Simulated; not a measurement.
Single point on Ni

This is elemental Ni in the ReO3 structure, strained and with atoms displaced.

Level of theory: DFT, PBE, all-electron full-potential LAPW, scalar-relativistic, point nucleus (development build). Coarse mesh: 2×2×2 (shift 0.5, 0.5, 0.5 mesh steps), σ = 0.15 eV (Fermi–Dirac). In metals such a mesh can move stress, forces and moments by their own size. Spin-restricted. With Ni in the cell, a run with spin could end lower.

Extended XYZ with forces in eV/Å (energy in eV, pressure in GPa):

```xyz
4
Lattice="4.3652 0.0781 0.1760 0.0781 4.2442 0.1786 0.1760 0.1786 4.2156" Properties=species:S:1:pos:R:3:forces:R:3 pbc="T T T" free_energy=-165525.4432 pressure=4.86
Ni    2.5253    1.7347    3.6743   -2.2513    3.0668    4.4296
Ni    4.6612    1.7008    3.8194    0.7369   -0.3413    0.3196
Ni    2.6901    3.9348    3.6681    0.7118   -1.8638   -0.4072
Ni    2.7977    1.6777    5.9553    0.8026   -0.8617   -4.3420
```

Stress xx yy zz yz xz xy in GPa, positive in compression: 0.36 5.34 8.90 3.17 0.29 0.09.

Problem. Now r2SCAN by all-electron PAW datasets generated for the cell without frozen cores, scalar-relativistic, point nucleus at the same geometry. How do the results move?

Solution. Against PBE, the pressure goes down by 4.15 GPa to 0.71 GPa, and the forces move by 0.255 eV/Å (r.m.s. over the atoms).

```
atom  Fx (eV/Å)  Fy (eV/Å)  Fz (eV/Å)
 Ni1     -2.130      2.894      4.155
 Ni2      0.642     -0.329      0.312
 Ni3      0.698     -1.694     -0.442
 Ni4      0.790     -0.871     -4.025
```

Problem. Switch to LDA (PW92) by all-electron full-potential LAPW, scalar-relativistic, point nucleus, all else held.

Solution. Relative to PBE, the pressure goes down by 7.52 GPa to -2.66 GPa, and the forces move by 0.374 eV/Å (r.m.s. over the atoms).

Forces in eV/Å:
```
Ni1  -2.058  2.822  4.047
Ni2   0.573 -0.349  0.291
Ni3   0.702 -1.598 -0.458
Ni4   0.784 -0.875 -3.880
```

Problem. Now PBE (spin-polarised) at the same geometry. How do the results move? Spin-polarised from the start moments 2, 2, 2, 2 μB (atoms as listed), with no search for lower states.

Solution. Beside PBE without spin, the pressure increases by 0.14 GPa to 5.00 GPa, and the forces move by 0.071 eV/Å (r.m.s. over the atoms). The free energy goes down by 16.8 meV an atom. The total moment is 1.86 μB. The absolute moment is 2.33 μB.

Forces in eV/Å:
```
Ni1  -2.153  3.002  4.430
Ni2   0.716 -0.324  0.295
Ni3   0.670 -1.842 -0.379
Ni4   0.766 -0.836 -4.346
```
